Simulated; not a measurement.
**Cutoff convergence: AuCClO**

System: AuCClO (parent space group No. 59, strained and rattled), 8 atoms in the cell.

```xyz
8
Lattice="-6.3126 0.0889 0.0287 0.0324 0.0146 -7.3148 0.1094 -7.7358 0.0159" Properties=species:S:1:pos:R:3 pbc="T T T"
Au   -5.2011   -5.4390   -2.2958
Au   -2.1785   -1.6835   -2.5824
C    -5.2760   -5.5374   -0.3486
C    -2.1036   -1.6644   -4.4112
Cl   -2.1598   -1.6511   -0.3709
Cl   -5.2626   -5.4998   -4.5501
O    -5.2976   -5.4535   -6.5704
O    -2.0821   -1.6498   -5.6657
```

Method: r²SCAN, plane waves, PAW datasets (generated soft set 1).

k-mesh 2×2×2 Γ-centred; Fermi–Dirac smearing of 0.15 eV; no spin polarisation; no spin–orbit coupling.

At 750 eV the pressure at a fixed basis is 2.89 GPa. Another run of the series gave -0.35 GPa at a fixed basis and an energy +129.2 meV/atom from the top run.

Task: Which cutoff did it use?
A. 325 eV
B. 500 eV
C. 640 eV
D. 375 eV
E. 425 eV
F. 300 eV
G. 560 eV
H. 350 eV
I. 450 eV
J. 400 eV

Result: F. The series:

| cutoff (eV) | E − E(top) (meV/atom) | pressure at fixed basis (GPa) | corrected pressure (GPa) | rms force change (meV/Å) |
| --- | --- | --- | --- | --- |
| 300 | 129.2 | -0.35 | 2.85 | 148.2 |
| 325 | 53.4 | 1.49 | 2.89 | 61.6 |
| 350 | 23.4 | 2.30 | 2.91 | 27.6 |
| 375 | 11.2 | 2.65 | 2.92 | 30.8 |
| 400 | 6.3 | 2.80 | 2.91 | 34.4 |
| 425 | 4.3 | 2.86 | 2.91 | 33.1 |
| 450 | 3.3 | 2.88 | 2.91 | 28.8 |
| 500 | 2.3 | 2.89 | 2.91 | 20.1 |
| 560 | 1.3 | 2.88 | 2.90 | 10.7 |
| 640 | 0.5 | 2.89 | 2.90 | 4.9 |
| 750 | 0.0 | 2.89 | 2.90 | 0.0 |

The k-mesh is modest, so these values aren't fully converged in k.
